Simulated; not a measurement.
**Te2Pd: how the settings move a single-point run**

Aim: see which settings change the result for Te2Pd, by how much, and at what cost. The cell is built on a prototype (CdI2 type) and needn't be the phase found in nature.

Computed with an electronic-structure code (reference: DFT, PBE, plane waves, PAW, unless a step's input says otherwise).

3 further runs of the same task are left out: 1 for a known fault of the program, 2 that didn't finish.

## (1) Starting point

Symmetry: P-3m1, No. 164, trigonal system. The conventional cell has a = 4.054 Å, b = 4.054 Å, c = 5.183 Å, α = 90.00°, β = 90.00°, γ = 120.00°. Around Pd (site symmetry -3m) lie 6 Te at 2.71 Å. Te (site symmetry 3m) is surrounded by 3 Pd at 2.71 Å.

Structure file:

```
Pd Te
1.0
     4.05364    0.00000    0.00000
    -2.02682    3.51055    0.00000
     0.00000    0.00000    5.18311
Pd Te
1 2
Direct
  0.00000 0.00000 0.00000
  0.33333 0.66667 0.26316
  0.66667 0.33333 0.73684
```

## (2) Reference

input.yaml reads:

```yaml
crystal:
  lattice:
    - [4.0536363196, 0.0, 0.0]
    - [-2.0268181598, 3.5105520305, 0.0]
    - [0.0, 0.0, 5.1831112959]
  atoms:
    - { symbol: Pd, position: [0.0, 0.0, 0.0] }
    - { symbol: Te, position: [0.3333333333, 0.6666666667, 0.2631560417] }
    - { symbol: Te, position: [0.6666666667, 0.3333333333, 0.7368439583] }
kpoints:
  mp_grid: { grid: [6, 6, 4] }
hamiltonian:
  xc: pbe
scf:
  occupations: { method: fermi_dirac, width: 0.02 }
  n_extra_bands: 4
output:
  forces: true
  stress: true
  eigenvalues: true
  write_density: true
  write_potential: true
  elf: true
  volumetric_format: npy
```

Run with:

```bash
> dft run input.yaml --threads 4 --pin off --max-ram 3686MiB --backend cpu --events-out ev --progress --plain --runs-dir out
```

The log of the run, cut to the lines that bear on the results:

```text
Warning: RAYON_NUM_THREADS=4 ignored (pool sized by the plan → 4); use --threads N
scf.n_extra_bands = 4 over 25 filled bands (N_el = 50.0): the run solves 29 bands
[...]
Pseudopotentials: kind: paw
Pseudopotential: Pd, paw, valence charge 18, recommended cutoff 420 eV (normal), Pd.paw
Pseudopotential: Te, paw, valence charge 16, recommended cutoff 420 eV (normal), Te.paw
Functional definition: PBE
[...]
Crystal: 3 atoms, lattice volume = 73.758 Å³
Basis set: ecut = 420 eV, 1421 PW (Γ), exchange–correlation on 60×60×72 points (8 copies of the dense FFT grid, shifted against one another)
Bands: 29, of which v1, the nominal top of the filled ones, is band 25 counted from 1 (24 counted from 0)
Symmetry: 12 space group operations
Space group: P-3m1 (ITA 164), of the structure as read, at distance tolerance 4.2e-5 Å
k-points: 24 of 144
[...]
SCF iter   1: F=—  HF=-20933.725145 eV  |F-HF|=—  |Δ(HF+E_count)|=         —  Δρ=2.56e-3  dr2=4.85e-3  ethr=1.77e-3  ⟨swp⟩=6.8  Hψ=3039  notcnv=0
[...]
SCF iter   6: F=-20933.725900 eV  HF=-20933.725900 eV  |F-HF|=3.55e-8  |Δ(HF+E_count)|=   4.69e-7  Δρ=9.20e-6  dr2=6.41e-8  ethr=2.00e-10  ⟨swp⟩=11.0  Hψ=5193  notcnv=0
[...]
SCF converged after 6 iterations
Free energy (F): -20933.725900 eV
[...]
E sigma→0 (E₀):  -20933.724724 eV
Entropy (-TS):   -0.002352 eV (-0.784 meV/atom)
Fermi energy:    12.746079 eV
[...]
--- Forces (eV/Å), atoms counted from 1 ---
  atom   1  Pd    -0.00000000     0.00000000     0.00000000
  atom   2  Te     0.00000000    -0.00000000     0.10428532
  atom   3  Te    -0.00000000     0.00000000    -0.10428532
[...]
--- Stress (GPa, compression-positive) ---
        2.758134      -0.000000      -0.000000
       -0.000000       2.758134      -0.000000
       -0.000000      -0.000000       1.863759
  P = ⅓ Tr σ = 2.4600 GPa (24.600 kbar)
--- Band table (eV; the first three rows and the last of 24) ---
[...]
```

Run time: 5.5 s. Hardware: 4 threads of an x86-64 CPU, shared host; peak memory 0.43 GiB.

## (3) Changed: mp_grid.shift [0, 0, 0.5]

Changes to input.yaml since step 2:

```diff
@@ -10,3 +10,3 @@
 kpoints:
-  mp_grid: { grid: [6, 6, 4] }
+  mp_grid: { grid: [6, 6, 4], shift: [0, 0, 0.5] }
 hamiltonian:
@@ -20,5 +20 @@
   eigenvalues: true
-  write_density: true
-  write_potential: true
-  elf: true
-  volumetric_format: npy
```

Run with:

```bash
> dft run input.yaml --threads 4 --pin off --max-ram 3686MiB --backend cpu --events-out ev --progress --plain --runs-dir out
```

The log of the run, cut to the lines that bear on the results:

```text
Warning: RAYON_NUM_THREADS=4 ignored (pool sized by the plan → 4); use --threads N
scf.n_extra_bands = 4 over 25 filled bands (N_el = 50.0): the run solves 29 bands
[...]
[... 4 set-up lines as earlier in the session ...]
[...]
Crystal: 3 atoms, lattice volume = 73.758 Å³
Basis set: ecut = 420 eV, 1421 PW (Γ), exchange–correlation on 60×60×72 points (8 copies of the dense FFT grid, shifted against one another)
Bands: 29, of which v1, the nominal top of the filled ones, is band 25 counted from 1 (24 counted from 0)
[... 2 set-up lines as earlier in the session ...]
k-points: 20 of 144
[...]
SCF iter   1: F=—  HF=-20933.745595 eV  |F-HF|=—  |Δ(HF+E_count)|=         —  Δρ=2.73e-3  dr2=6.33e-3  ethr=1.77e-3  ⟨swp⟩=6.5  Hψ=2533  notcnv=0
[...]
SCF iter   6: F=-20933.746078 eV  HF=-20933.746078 eV  |F-HF|=4.99e-9  |Δ(HF+E_count)|=   3.38e-8  Δρ=4.03e-6  dr2=1.53e-8  ethr=1.96e-10  ⟨swp⟩=3.5  Hψ=2397  notcnv=0
[...]
SCF converged after 6 iterations
Free energy (F): -20933.746078 eV
[...]
E sigma→0 (E₀):  -20933.744815 eV
Entropy (-TS):   -0.002526 eV (-0.842 meV/atom)
Fermi energy:    12.773600 eV
[...]
--- Forces (eV/Å), atoms counted from 1 ---
  atom   1  Pd    -0.00000000    -0.00000000     0.00000000
  atom   2  Te     0.00000000    -0.00000000     0.03462124
  atom   3  Te    -0.00000000     0.00000000    -0.03462124
[...]
--- Stress (GPa, compression-positive) ---
        3.014092      -0.000000      -0.000000
       -0.000000       3.014092       0.000000
       -0.000000       0.000000       1.763685
  P = ⅓ Tr σ = 2.5973 GPa (25.973 kbar)
--- Band table (eV; the first three rows and the last of 20) ---
[...]
```

Run time: 4.7 s. Hardware: 4 threads of an x86-64 CPU, shared host; peak memory 0.4 GiB.

Changing the k-point mesh moves the energy by -6.7 meV/atom, and the largest force goes from 0.10 to 0.03 eV/Å. The energy is not variational in the mesh, so the sign tells nothing.

## (4) Changing settings: occupations.method gaussian, occupations.width 0.05

Changes to input.yaml since step 2:

```diff
@@ -14,3 +14,3 @@
 scf:
-  occupations: { method: fermi_dirac, width: 0.02 }
+  occupations: { method: gaussian, width: 0.05 }
   n_extra_bands: 4
@@ -20,5 +20 @@
   eigenvalues: true
-  write_density: true
-  write_potential: true
-  elf: true
-  volumetric_format: npy
```

Run with:

```bash
> dft run input.yaml --threads 4 --pin off --max-ram 3686MiB --backend cpu --events-out ev --progress --plain --runs-dir out
```

The log of the run, cut to the lines that bear on the results:

```text
Warning: RAYON_NUM_THREADS=4 ignored (pool sized by the plan → 4); use --threads N
scf.n_extra_bands = 4 over 25 filled bands (N_el = 50.0): the run solves 29 bands
[...]
[... 4 set-up lines as earlier in the session ...]
[...]
Crystal: 3 atoms, lattice volume = 73.758 Å³
Basis set: ecut = 420 eV, 1421 PW (Γ), exchange–correlation on 60×60×72 points (8 copies of the dense FFT grid, shifted against one another)
Bands: 29, of which v1, the nominal top of the filled ones, is band 25 counted from 1 (24 counted from 0)
[... 2 set-up lines as earlier in the session ...]
k-points: 24 of 144
[...]
SCF iter   1: F=—  HF=-20933.725119 eV  |F-HF|=—  |Δ(HF+E_count)|=         —  Δρ=2.56e-3  dr2=4.85e-3  ethr=1.77e-3  ⟨swp⟩=6.3  Hψ=2992  notcnv=0
[...]
SCF iter   6: F=-20933.725873 eV  HF=-20933.725873 eV  |F-HF|=3.15e-8  |Δ(HF+E_count)|=   4.08e-7  Δρ=8.84e-6  dr2=6.08e-8  ethr=2.00e-10  ⟨swp⟩=6.8  Hψ=2945  notcnv=0
[...]
SCF converged after 6 iterations
Free energy (F): -20933.725873 eV
[...]
E sigma→0 (E₀):  -20933.724746 eV
Entropy (-TS):   -0.002252 eV (-0.751 meV/atom)
Fermi energy:    12.747534 eV
[...]
--- Forces (eV/Å), atoms counted from 1 ---
  atom   1  Pd    -0.00000000     0.00000000     0.00000000
  atom   2  Te     0.00000000    -0.00000000     0.10462194
  atom   3  Te    -0.00000000     0.00000000    -0.10462194
[...]
--- Stress (GPa, compression-positive) ---
        2.757702      -0.000000      -0.000000
        0.000000       2.757702      -0.000000
       -0.000000      -0.000000       1.861875
  P = ⅓ Tr σ = 2.4591 GPa (24.591 kbar)
--- Band table (eV; the first three rows and the last of 24) ---
[...]
```

Run time: 5 s. Hardware: 4 threads of an x86-64 CPU, shared host; peak memory 0.41 GiB.

Changing the smearing hardly moves the energy: 0.0 meV/atom.

## (5) Variant: mixing.ndim 1

Changes to input.yaml since step 2:

```diff
@@ -16,2 +16,4 @@
   n_extra_bands: 4
+  mixing: { ndim: 1 }
+  max_iter: 96
 output:
@@ -20,5 +22 @@
   eigenvalues: true
-  write_density: true
-  write_potential: true
-  elf: true
-  volumetric_format: npy
```

Run with:

```bash
> dft run input.yaml --threads 4 --pin off --max-ram 3686MiB --backend cpu --events-out ev --progress --plain --runs-dir out
```

The log of the run, cut to the lines that bear on the results:

```text
Warning: RAYON_NUM_THREADS=4 ignored (pool sized by the plan → 4); use --threads N
scf.n_extra_bands = 4 over 25 filled bands (N_el = 50.0): the run solves 29 bands
[...]
[... 4 set-up lines as earlier in the session ...]
[...]
Crystal: 3 atoms, lattice volume = 73.758 Å³
Basis set: ecut = 420 eV, 1421 PW (Γ), exchange–correlation on 60×60×72 points (8 copies of the dense FFT grid, shifted against one another)
Bands: 29, of which v1, the nominal top of the filled ones, is band 25 counted from 1 (24 counted from 0)
[... 2 set-up lines as earlier in the session ...]
k-points: 24 of 144
[...]
SCF iter  37: F=-20933.725900 eV  HF=-20933.725900 eV  |F-HF|=2.06e-9  |Δ(HF+E_count)|=    0.00e0  Δρ=1.56e-6  dr2=2.06e-9  ethr=4.12e-12  ⟨swp⟩=2.0  Hψ=2566  notcnv=0
[...]
SCF converged after 37 iterations
Free energy (F): -20933.725900 eV
[...]
E sigma→0 (E₀):  -20933.724724 eV
Entropy (-TS):   -0.002352 eV (-0.784 meV/atom)
Fermi energy:    12.746025 eV
[...]
--- Forces (eV/Å), atoms counted from 1 ---
  atom   1  Pd     0.00000000     0.00000000     0.00000000
  atom   2  Te     0.00000000    -0.00000000     0.10432568
  atom   3  Te    -0.00000000     0.00000000    -0.10432568
[...]
--- Stress (GPa, compression-positive) ---
        2.758023      -0.000000      -0.000000
       -0.000000       2.758023       0.000000
       -0.000000      -0.000000       1.863560
  P = ⅓ Tr σ = 2.4599 GPa (24.599 kbar)
--- Band table (eV; the first three rows and the last of 24) ---
[...]
```

It took 34 s on 4 threads of an x86-64 CPU, shared host; peak memory 0.49 GiB.

Same state: the changed mixing leaves the energy within 0.5 meV/atom.

## (6) Changed: mp_grid.shift [0.5, 0.5, 0.5]

Changes to input.yaml since step 2:

```diff
@@ -10,3 +10,3 @@
 kpoints:
-  mp_grid: { grid: [6, 6, 4] }
+  mp_grid: { grid: [6, 6, 4], shift: [0.5, 0.5, 0.5] }
 hamiltonian:
@@ -20,5 +20 @@
   eigenvalues: true
-  write_density: true
-  write_potential: true
-  elf: true
-  volumetric_format: npy
```

Run with:

```bash
> dft run input.yaml --threads 4 --pin off --max-ram 3686MiB --backend cpu --events-out ev --progress --plain --runs-dir out
```

The log of the run, cut to the lines that bear on the results:

```text
Warning: crystal.symmetry: narrowed to the stabiliser of the k-point mesh — unitary ops 12 → 4; excluded 8 operations that carry a point of the 6×6×4 mesh (shift [0.5, 0.5, 0.5]) off the mesh (the run samples exactly the mesh kpoints.mp_grid names, as under crystal.symmetry.detect: false, [...]
Warning: RAYON_NUM_THREADS=4 ignored (pool sized by the plan → 4); use --threads N
scf.n_extra_bands = 4 over 25 filled bands (N_el = 50.0): the run solves 29 bands
[...]
[... 4 set-up lines as earlier in the session ...]
[...]
Crystal: 3 atoms, lattice volume = 73.758 Å³
Basis set: ecut = 420 eV, 1421 PW (Γ), exchange–correlation on 60×60×72 points (8 copies of the dense FFT grid, shifted against one another)
Bands: 29, of which v1, the nominal top of the filled ones, is band 25 counted from 1 (24 counted from 0)
Symmetry: 4 space group operations
k-points: 42 of 144
[...]
SCF iter   1: F=—  HF=-20933.723676 eV  |F-HF|=—  |Δ(HF+E_count)|=         —  Δρ=1.97e-3  dr2=3.36e-3  ethr=1.77e-3  ⟨swp⟩=6.5  Hψ=5331  notcnv=0
[...]
SCF iter   6: F=-20933.724673 eV  HF=-20933.724673 eV  |F-HF|=1.12e-8  |Δ(HF+E_count)|=   1.51e-8  Δρ=5.27e-6  dr2=1.39e-8  ethr=2.00e-10  ⟨swp⟩=6.2  Hψ=5137  notcnv=0
[...]
SCF converged after 6 iterations
Free energy (F): -20933.724673 eV
[...]
E sigma→0 (E₀):  -20933.723811 eV
Entropy (-TS):   -0.001726 eV (-0.575 meV/atom)
Fermi energy:    12.719397 eV
[...]
--- Forces (eV/Å), atoms counted from 1 ---
  atom   1  Pd     0.00000000     0.00000000     0.00000000
  atom   2  Te     0.04881823    -0.02818522     0.19344468
  atom   3  Te    -0.04881823     0.02818522    -0.19344468
[...]
--- Stress (GPa, compression-positive) ---
        2.623485      -0.002876       0.368234
       -0.002876       2.620164      -0.212600
        0.368235      -0.212601       2.092162
  P = ⅓ Tr σ = 2.4453 GPa (24.453 kbar)
--- Band table (eV; the first three rows and the last of 42) ---
[...]
```

Wall time 7 s (4 threads of an x86-64 CPU, shared host); peak memory 0.44 GiB.

Changing the k-point mesh moves the energy by +0.4 meV/atom, and the largest force goes from 0.10 to 0.20 eV/Å. The energy is not variational in the mesh, so the sign tells nothing.

## (7) Changed: accuracy high

Changes to input.yaml since step 2:

```diff
@@ -20,5 +20,2 @@
   eigenvalues: true
-  write_density: true
-  write_potential: true
-  elf: true
-  volumetric_format: npy
+accuracy: high
```

Run with:

```bash
> dft run input.yaml --threads 4 --pin off --max-ram 3686MiB --backend cpu --events-out ev --progress --plain --runs-dir out
```

The log of the run, cut to the lines that bear on the results:

```text
Warning: RAYON_NUM_THREADS=4 ignored (pool sized by the plan → 4); use --threads N
scf.n_extra_bands = 4 over 25 filled bands (N_el = 50.0): the run solves 29 bands
[...]
[... 4 set-up lines as earlier in the session ...]
[...]
Crystal: 3 atoms, lattice volume = 73.758 Å³
Basis set: ecut = 420 eV, 1421 PW (Γ), exchange–correlation on 64×64×90 points (8 copies of the dense FFT grid, shifted against one another)
Bands: 29, of which v1, the nominal top of the filled ones, is band 25 counted from 1 (24 counted from 0)
[... 2 set-up lines as earlier in the session ...]
k-points: 24 of 144
[...]
SCF iter   1: F=—  HF=-20933.725178 eV  |F-HF|=—  |Δ(HF+E_count)|=         —  Δρ=2.56e-3  dr2=4.85e-3  ethr=1.77e-3  ⟨swp⟩=6.8  Hψ=3040  notcnv=0
[...]
SCF iter   9: F=-20933.725900 eV  HF=-20933.725900 eV  |F-HF|=0.00e0  |Δ(HF+E_count)|=    0.00e0  Δρ=8.29e-8  dr2=3.74e-12  ethr=1.00e-12  ⟨swp⟩=5.0  Hψ=2427  notcnv=0
[...]
SCF converged after 9 iterations
Free energy (F): -20933.725900 eV
[...]
E sigma→0 (E₀):  -20933.724724 eV
Entropy (-TS):   -0.002352 eV (-0.784 meV/atom)
Fermi energy:    12.746013 eV
[...]
--- Forces (eV/Å), atoms counted from 1 ---
  atom   1  Pd    -0.00000000     0.00000000     0.00000000
  atom   2  Te     0.00000000    -0.00000000     0.10432235
  atom   3  Te    -0.00000000     0.00000000    -0.10432235
[...]
--- Stress (GPa, compression-positive) ---
        2.757988      -0.000000      -0.000000
       -0.000000       2.757988       0.000000
       -0.000000       0.000000       1.863583
  P = ⅓ Tr σ = 2.4599 GPa (24.599 kbar)
--- Band table (eV; the first three rows and the last of 24) ---
[...]
```

Wall time 5.9 s (4 threads of an x86-64 CPU, shared host); peak memory 0.43 GiB.

Changing the accuracy level leaves the energy as it was (0.0 meV/atom).

## (8) Changed: symmetry.detect false

Changes to input.yaml since step 2:

```diff
@@ -9,2 +9,3 @@
     - { symbol: Te, position: [0.6666666667, 0.3333333333, 0.7368439583] }
+  symmetry: { detect: false }
 kpoints:
@@ -20,5 +21 @@
   eigenvalues: true
-  write_density: true
-  write_potential: true
-  elf: true
-  volumetric_format: npy
```

Run with:

```bash
> dft run input.yaml --threads 4 --pin off --max-ram 3686MiB --backend cpu --events-out ev --progress --plain --runs-dir out
```

The log of the run, cut to the lines that bear on the results:

```text
Warning: RAYON_NUM_THREADS=4 ignored (pool sized by the plan → 4); use --threads N
scf.n_extra_bands = 4 over 25 filled bands (N_el = 50.0): the run solves 29 bands
[...]
[... 4 set-up lines as earlier in the session ...]
[...]
Crystal: 3 atoms, lattice volume = 73.758 Å³
Basis set: ecut = 420 eV, 1421 PW (Γ), exchange–correlation on 60×60×72 points (8 copies of the dense FFT grid, shifted against one another)
Bands: 29, of which v1, the nominal top of the filled ones, is band 25 counted from 1 (24 counted from 0)
Symmetry: 1 space group operations
k-points: 76 of 144 (time reversal used)
[...]
SCF iter   1: F=—  HF=-20933.725141 eV  |F-HF|=—  |Δ(HF+E_count)|=         —  Δρ=2.56e-3  dr2=4.86e-3  ethr=1.77e-3  ⟨swp⟩=6.7  Hψ=9678  notcnv=0
[...]
SCF iter   6: F=-20933.725900 eV  HF=-20933.725900 eV  |F-HF|=3.42e-8  |Δ(HF+E_count)|=   4.66e-7  Δρ=9.12e-6  dr2=6.30e-8  ethr=2.00e-10  ⟨swp⟩=6.5  Hψ=9314  notcnv=0
[...]
SCF converged after 6 iterations
Free energy (F): -20933.725900 eV
[...]
E sigma→0 (E₀):  -20933.724724 eV
Entropy (-TS):   -0.002352 eV (-0.784 meV/atom)
Fermi energy:    12.746079 eV
[...]
--- Forces (eV/Å), atoms counted from 1 ---
  atom   1  Pd     0.00000012    -0.00000003     0.00000147
  atom   2  Te    -0.00000006     0.00000001     0.10428657
  atom   3  Te     0.00000010    -0.00000004    -0.10428665
[...]
--- Stress (GPa, compression-positive) ---
        2.758140       0.000000      -0.000000
        0.000000       2.758140       0.000000
       -0.000000       0.000000       1.863757
  P = ⅓ Tr σ = 2.4600 GPa (24.600 kbar)
--- Band table (eV; the first three rows and the last of 76) ---
[...]
```

It took 9.8 s on 4 threads of an x86-64 CPU, shared host; peak memory 0.44 GiB.

Energy and cycle count are those of the reference, so the change (use of symmetry) left the result and the number of cycles as they were.

## (9) All runs together

```tsv
run	ending	energy change	pressure (GPa)	gap (eV)	force (eV/Å)	cycles	time
reference	converged	0	2.5	0.00	0.10	6	5.5 s
1: mp_grid.shift [0, 0, 0.5]	converged	-6.7 meV/atom	2.6	0.00	0.03	6	4.7 s
2: occupations.method gaussian, occupations.width 0.05	converged	0.0 meV/atom (σ→0)	2.5	0.00	0.10	6	5 s
3: mixing.ndim 1	converged	0.0 meV/atom	2.5	0.00	0.10	37	34 s
4: mp_grid.shift [0.5, 0.5, 0.5]	converged	+0.4 meV/atom	2.4	0.00	0.20	6	7 s
5: accuracy high	converged	0.0 meV/atom	2.5	0.00	0.10	9	5.9 s
6: symmetry.detect false	converged	0.0 meV/atom	2.5	0.00	0.10	6	9.8 s
```

Times don't compare one to one where runs were asked for different outputs or read a saved state (see the inputs); cycles may leave out searches for a lower state.

Residual by cycle in the longest SCF loop of each run; runs are numbered as in the table. The quantity is the density residual dr2, in eV.

```tsv
cycle	reference	run 1	run 2	run 3	run 4	run 5	run 6
1	0.00485	0.00633	0.00485	0.00485	0.00336	0.00485	0.00486
4	1.2e-5	1.4e-6	1.1e-5	1.7e-4	3.0e-6	1.2e-5	1.2e-5
8	-	-	-	4.2e-4	-	9.2e-11	-
11	-	-	-	9.5e-4	-	-	-
14	-	-	-	0.00219	-	-	-
17	-	-	-	0.00505	-	-	-
21	-	-	-	0.0154	-	-	-
24	-	-	-	0.0361	-	-	-
27	-	-	-	0.0818	-	-	-
30	-	-	-	0.197	-	-	-
34	-	-	-	5.8e-4	-	-	-
37	-	-	-	2.1e-9	-	-	-
```

The pressure spans 2.4 to 2.6 GPa over the reference and the converged variants. Of the variants the dearest is «mixing.ndim 1» (34 s), the cheapest «mp_grid.shift [0, 0, 0.5]» (4.7 s), on a shared host.
